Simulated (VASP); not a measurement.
**A VASP 6.6.1 single-point calculation on SnS₂**

INCAR

```
LREAL = .FALSE.
PREC = Accurate
EDIFF = 1E-7
SIGMA = 0.01
ISIF = 2
NBANDS = 20
NELM = 120
LASPH = .TRUE.
LCHARG = .FALSE.
LWAVE = .FALSE.
IBRION = -1
GGA = CA
NSW = 0
ISMEAR = 0
ENCUT = 520
```

KPOINTS

```
KPOINTS created by Atomic Simulation Environment
0
Gamma
10 10 10
0 0 0
```

POSCAR

```
Sn S
 1.0000000000000000
     1.8307252304451918    1.0569697046097715    6.0176040151792112
    -1.8307252304451918    1.0569697046097715    6.0176040151792112
     0.0000000000000000   -2.1139394092195429    6.0176040151792112
 Sn  S
   1   2
Cartesian
 -0.0000000000000000 -0.0000000000000000  0.0000000000000000
 -0.0000000000000000  0.0000000000000000  4.5554451568981520
  0.0000000000000001  0.0000000000000001 13.4973668886394815
```

The recommended LDA PAW datasets give the neutral cell 26 valence electrons.

Command

```
mpirun -np 1 vasp_std
```

OSZICAR

```
N       E                     dE             d eps       ncg     rms          rms(c)
DAV:   1     0.213518679554E+03    0.21352E+03   -0.12396E+04  4756   0.153E+03
DAV:   2     0.102646170029E+02   -0.20325E+03   -0.19536E+03  4964   0.409E+02
DAV:   3    -0.145810623334E+02   -0.24846E+02   -0.24283E+02  5592   0.120E+02
DAV:   4    -0.155457356658E+02   -0.96467E+00   -0.96249E+00  5768   0.250E+01
DAV:   5    -0.155734704324E+02   -0.27735E-01   -0.27732E-01  6700   0.428E+00    0.849E+00
DAV:   6    -0.150915308261E+02    0.48194E+00   -0.91568E-01  7108   0.104E+01    0.597E+00
DAV:   7    -0.150463878975E+02    0.45143E-01   -0.25350E-01  5948   0.313E+00    0.178E+00
DAV:   8    -0.150413366008E+02    0.50513E-02   -0.25660E-02  6480   0.151E+00    0.582E-01
DAV:   9    -0.150409357830E+02    0.40082E-03   -0.20615E-03  5528   0.339E-01    0.153E-01
DAV:  10    -0.150409306297E+02    0.51533E-05   -0.30868E-04  5960   0.116E-01    0.676E-02
DAV:  11    -0.150409319789E+02   -0.13493E-05   -0.24992E-05  5396   0.314E-02    0.153E-02
DAV:  12    -0.150409315741E+02    0.40480E-06   -0.20203E-06  6144   0.926E-03    0.950E-03
DAV:  13    -0.150409317179E+02   -0.14376E-06   -0.58039E-07  6016   0.687E-03    0.205E-03
DAV:  14    -0.150409317071E+02    0.10782E-07   -0.63726E-08  3408   0.161E-03
   1 F= -.15040932E+02 E0= -.15040932E+02  d E =-.951055E-90
```

Standard output (part)

```
POSCAR found type information on POSCAR SnS
 POSCAR found :  2 types and       3 ions
 LDA part: xc-table for (Slater(with rela. corr.)+CA(PZ))
 , standard interpolation
 POSCAR, INCAR and KPOINTS ok, starting setup
 WAVECAR not read
 entering main loop
```

From OUTCAR

```
k-points           NKPTS =    116   k-points in BZ     NKDIM =    116   number of bands    NBANDS=     20

   NELECT =      26.0000    total number of electrons

   dimension x,y,z NGX =    48 NGY =   48 NGZ =   48
   dimension x,y,z NGXF=    96 NGYF=   96 NGZF=   96

  energy-cutoff  :      520.00
  volume of cell :       69.87
      direct lattice vectors                 reciprocal lattice vectors
     1.830725230  1.056969705  6.017604015     0.273115808  0.157683485  0.055393032
    -1.830725230  1.056969705  6.017604015    -0.273115808  0.157683485  0.055393032
     0.000000000 -2.113939409  6.017604015     0.000000000 -0.315366970  0.055393032

 k-points in reciprocal lattice and weights: KPOINTS created by Atomic Simulation Env
   0.00000000  0.00000000  0.00000000       0.001
   0.10000000  0.00000000  0.00000000       0.006
   0.20000000  0.00000000  0.00000000       0.006
   0.30000000  0.00000000  0.00000000       0.006
   0.40000000 -0.00000000  0.00000000       0.006
   0.50000000 -0.00000000  0.00000000       0.003
   0.10000000  0.10000000  0.00000000       0.006
   0.20000000  0.10000000  0.00000000       0.012
   ...

 E-fermi :   4.3436

 k-point     1 :       0.0000    0.0000    0.0000
  band No.  band energies     occupation
      1     -16.6705      2.00000
      2     -16.6705      2.00000
      3     -16.6246      2.00000
      4     -16.5977      2.00000
      5     -16.5977      2.00000
      6      -9.5421      2.00000
      7      -7.4790      2.00000
      8      -1.3560      2.00000
      9       3.5530      2.00000
     10       3.5530      2.00000
     11       3.8586      2.00000
     12       3.8586      2.00000
     13       4.1129      2.00000
     14       5.9124      0.00000
     15       7.5897      0.00000
     16       9.2781      0.00000
     17       9.2781      0.00000
     18      12.9857      0.00000
     19      13.1961      0.00000
     20      13.1961      0.00000

 k-point     2 :       0.1000    0.0000    0.0000
  band No.  band energies     occupation
      1     -16.6768      2.00000
      2     -16.6647      2.00000
      3     -16.6200      2.00000
      4     -16.6015      2.00000
      5     -16.5971      2.00000
      6      -9.4281      2.00000
      7      -7.4029      2.00000
      8      -1.3253      2.00000
      9       2.6358      2.00000
     10       3.2307      2.00000
     11       3.3775      2.00000
     12       3.9408      2.00000
     13       4.0795      2.00000
     14       6.5357      0.00000
     15       8.1305      0.00000
     16       9.1230      0.00000
     17       9.5514      0.00000
     18      12.5716      0.00000
     19      13.3881      0.00000
     20      13.3924      0.00000

 k-point     3 :       0.2000    0.0000    0.0000
  band No.  band energies     occupation
      1     -16.6956      2.00000
      2     -16.6519      2.00000
      3     -16.6151      2.00000
      4     -16.6024      2.00000
      5     -16.5930      2.00000
      6      -9.0936      2.00000
      7      -7.2038      2.00000
      8      -1.3459      2.00000
      9       1.3218      2.00000
     10       2.3949      2.00000
     11       2.6977      2.00000
     12       3.9043      2.00000
     13       3.9367      2.00000
     14       6.8573      0.00000
     15       8.6106      0.00000
     16       9.9562      0.00000
     17      10.1652      0.00000
     18      11.7711      0.00000
     19      13.4568      0.00000
     20      13.9129      0.00000

 ...

  Total       -0.8163579     -0.8163579     -0.5571930      0.0000000     -0.0000000      0.0000000
  in kB      -18.7210680    -18.7210680    -12.7777879      0.0000000     -0.0000000      0.0000000
  external PRESSURE =     -16.7399746 kB  Pullay stress =       0.0000000 kB

 POSITION                                       TOTAL-FORCE (eV/Angst)
 -----------------------------------------------------------------------------------
      0.00000      0.00000      0.00000         0.000000     -0.000000      0.000000
      0.00000      0.00000      4.55545         0.000000      0.000000      0.063306
      0.00000      0.00000     13.49737         0.000000     -0.000000     -0.063306
 -----------------------------------------------------------------------------------
    total drift:                               -0.000000     -0.000000     -0.000000

  FREE ENERGIE OF THE ION-ELECTRON SYSTEM (eV)
  ---------------------------------------------------
  free  energy   TOTEN  =       -15.0409317071 eV

  energy  without entropy=      -15.0409317071  energy(sigma->0) =      -15.04093171
```

It converged. Results: gap between bands v and c on the k mesh 0.94 eV; least direct gap on the k mesh 1.11 eV; pressure -1.7 GPa; largest force 0.06 eV/Å. Band v is the last that the valence electrons fill when counted band by band, and c is the next.

On sound settings LDA gives a gap of 0.93 eV on its mesh and a pressure of -1.7 GPa for the intended cell.

The run took about 6.3 min on one core of a shared host (Intel Xeon Platinum 8488C) and held 0.35 GiB at most.
